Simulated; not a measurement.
input.yaml

```yaml
crystal:
  lattice:
    - [0.0, 1.7886813534, 1.7886813534]
    - [1.7886813534, 0.0, 1.7886813534]
    - [1.7886813534, 1.7886813534, 0.0]
  atoms:
    - { symbol: Ni, position: [0.0, 0.0, 0.0], spin: 0.677 }
hamiltonian:
  xc: blyp
  pseudopotentials:
    kind: paw
    paw:
      Ni: "pseudopotentials/Ni.paw"
basis:
  ecutwfc: 420
  fft_grid_basis: typed
kpoints:
  mp_grid: { grid: [25, 25, 25], shift: [0, 0, 0] }
magnetization:
  spin_polarized: true
scf:
  occupations: { method: fermi_dirac, width: 0.05 }
```

Output

```
Engine: dft, x86_64-unknown-linux-gnu
Pseudopotentials: kind: paw
Pseudopotential: Ni, paw, valence charge 18, recommended cutoff 420 eV (normal) 
Functional definition: BLYP
  parameter beta = 0.0042
  parameter a = 0.04918
  parameter b = 0.132
  parameter c = 0.2533
  parameter d = 0.349
  exchange = b88_x(beta = beta)
  correlation = lyp_c(a = a, b = b, c = c, d = d)
Crystal: 1 atoms, lattice volume = 11.445 Å³
Basis set: ecut = 420 eV, 229 PW (Γ), exchange–correlation on 36×36×36 points (8 copies of the dense FFT grid, shifted against one another)
Bands: 14, of which v1, the nominal top of the filled ones, is band 9 counted from 1 (8 counted from 0)
Symmetry: 48 space group operations
Space group: Fm-3m (ITA 225), of the structure as read, at distance tolerance 2.3e-5 Å
Magnetic group: BNS 225.116 (UNI 1618), of the structure as read, at distance tolerance 2.3e-5 Å
k-points: 455 of 15625
Non-local potential: Ni, projectors of the file, l = 0: 3, l = 1: 2, l = 2: 3, l = 3: 1
PAW form: soft (Blöchl's): semilocal exchange-correlation on the pseudo side does not see the compensation charge
PAW frozen core: Ni, regenerated for the run's functional, and the local potential with it (the file was generated under x = pbe(κ = 0.804, μ = 0.2195149727645171), c = pbe(β = 0.06672455060314922))
PAW one-centre angular grid: Ni, 590 points (default); XC on 64 Gauss nodes
Initial density: superposition of atomic densities (chi_scale 0.1, normalization cell)
Starting moments: Σ|m| = 0.677 μB on 1 of 1 site
Initial wavefunctions: pseudopotential atomic-orbital guess
Functional: x = b88, c = lyp
iter 1 solved again at ethr=1.57e-3 eV; its pass at ethr=3.10e-3 eV (dr2=2.82e-1 eV) is discarded
SCF iter   1: F=—  HF=-5847.292151 eV  |F-HF|=—  |Δ(HF+E_count)|=         —  Δρ=7.65e-2 (↑1.50e-2 ↓7.65e-2)  dr2=2.87e-1  dr2_m=2.04e-1  M=0.821 μB ∫|m|=0.883 μB  β_m=0.30  ethr=1.57e-3  ⟨swp⟩=1.0  Hψ=87241  notcnv=0
Mixer restart at iter 1: flushing history
SCF iter   2: F=—  HF=-5847.371954 eV  |F-HF|=—  |Δ(HF+E_count)|=   7.98e-2  Δρ=5.04e-2 (↑5.04e-2 ↓1.62e-2)  dr2=2.29e-1  dr2_m=4.10e-2  M=0.739 μB ∫|m|=0.805 μB  β_m=0.27  ethr=1.57e-3  ⟨swp⟩=2.2  Hψ=21393  notcnv=0
SCF iter   3: F=—  HF=-5847.635015 eV  |F-HF|=—  |Δ(HF+E_count)|=   2.63e-1  Δρ=2.59e-2 (↑2.59e-2 ↓1.15e-2)  dr2=2.46e-2  dr2_m=2.84e-2  M=0.739 μB ∫|m|=0.809 μB  β_m=0.39  ethr=1.27e-3  ⟨swp⟩=2.0  Hψ=23729  notcnv=0  defer=344
SCF iter   4: F=—  HF=-5848.090670 eV  |F-HF|=—  |Δ(HF+E_count)|=   4.56e-1  Δρ=1.43e-2 (↑1.27e-2 ↓1.43e-2)  dr2=4.62e-2  dr2_m=9.32e-4  M=0.677 μB ∫|m|=0.755 μB  β_m=0.77  ethr=1.37e-4  ⟨swp⟩=2.2  Hψ=21683  notcnv=0  defer=369
SCF iter   5: F=—  HF=-5848.274506 eV  |F-HF|=—  |Δ(HF+E_count)|=   1.84e-1  Δρ=1.11e-2 (↑7.25e-3 ↓1.11e-2)  dr2=2.27e-2  dr2_m=4.96e-4  M=0.631 μB ∫|m|=0.716 μB  β_m=0.77  ethr=1.37e-4  ⟨swp⟩=2.3  Hψ=23438  notcnv=0  defer=369
SCF iter   6: F=—  HF=-5848.285384 eV  |F-HF|=—  |Δ(HF+E_count)|=   1.09e-2  Δρ=1.20e-3 (↑1.20e-3 ↓1.09e-3)  dr2=3.67e-4  dr2_m=4.85e-7  M=0.622 μB ∫|m|=0.708 μB  β_m=0.88  ethr=1.26e-4  ⟨swp⟩=2.2  Hψ=21353  notcnv=0  defer=379
SCF iter   7: F=—  HF=-5848.285532 eV  |F-HF|=—  |Δ(HF+E_count)|=   1.48e-4  Δρ=3.39e-4 (↑2.40e-4 ↓3.39e-4)  dr2=2.47e-5  dr2_m=3.12e-7  M=0.622 μB ∫|m|=0.707 μB  β_m=0.94  ethr=2.04e-6  ⟨swp⟩=2.1  Hψ=20507  notcnv=0  defer=379
SCF iter   8: F=—  HF=-5848.285543 eV  |F-HF|=—  |Δ(HF+E_count)|=   1.08e-5  Δρ=6.16e-5 (↑3.16e-5 ↓6.16e-5)  dr2=4.98e-7  dr2_m=3.03e-8  M=0.621 μB ∫|m|=0.707 μB  β_m=0.97  ethr=1.37e-7  ⟨swp⟩=2.4  Hψ=16940  notcnv=0  defer=379
SCF iter   9: F=—  HF=-5848.285543 eV  |F-HF|=—  |Δ(HF+E_count)|=   9.14e-8  Δρ=1.60e-5 (↑6.26e-6 ↓1.60e-5)  dr2=3.54e-8  dr2_m=2.89e-9  M=0.621 μB ∫|m|=0.707 μB  β_m=0.99  ethr=2.77e-9  ⟨swp⟩=2.1  Hψ=18981  notcnv=0  defer=379
SCF iter  10: F=-5848.285543 eV  HF=-5848.285543 eV  |F-HF|=8.19e-12  |Δ(HF+E_count)|=   2.11e-9  Δρ=2.16e-7 (↑1.88e-7 ↓2.16e-7)  dr2=1.28e-11  dr2_m=2.81e-13  M=0.621 μB ∫|m|=0.707 μB  ethr=1.96e-10  ⟨swp⟩=1.2  Hψ=33642  notcnv=0
SCF 1 converged in 10 iterations: F = -5848.285543 eV  dr2 = 1.28e-11
SCF converged after 10 iterations
Magnetization: 0.6213 μB (9.3106 up, 8.6894 down)
Absolute magnetization: 0.7079 μB (∫|ρ↑−ρ↓|, with the PAW one-centre terms)
Spin contamination: 0.0071 ħ² per cell (⟨S²⟩ above its minimum at these occupations)
Per-site moments (μB) at R_I (Å): [(0.6574809711314344, 1.043450689356134)]
Free energy (F): -5848.285543 eV
Harris-Foulkes:  -5848.285543 eV  (|F-HF|=8.19e-12)
Internal energy: -5848.270807 eV  (E = F + TS)
E sigma→0 (E₀):  -5848.278175 eV
Entropy (-TS):   -0.014735 eV (-14.735 meV/atom)
Fermi energy:    17.472750 eV
--- Per-component energies (eV) ---
  E_band       = -293.503696
  E_kinetic    = 282.527877
  E_local      = -3521.734434  (includes V_loc(G=0)·N_el)
  E_nonlocal   = 632.110610
  E_hartree    = 1473.102130
  E_xc         = -82.853261
  E_vxc        = -106.610120  (∫ρ·V_xc dr)
  E_paw        = -1641.710759  (= ΣΔE_a)
  E_vpaw       = -526.002574  (= ΣTr[D̂ρ^β])
  E_aug_tail   = 0.000423  (compensation charges beyond the density's cutoff)
  E_ewald      = -2989.717231
  E_core_change = 0.003837  (= ΣΔE_core)
  E_smearing   = -0.014735  (= −TS)
  E_closure    = -0.000000  (closes the sum)
  Σ components = -5848.285543   (vs F -5848.285543, Δ=0.00e0)
```

Timing: the run behind this took 15 s of wall time on one thread (processor not recorded). The program was a development build.
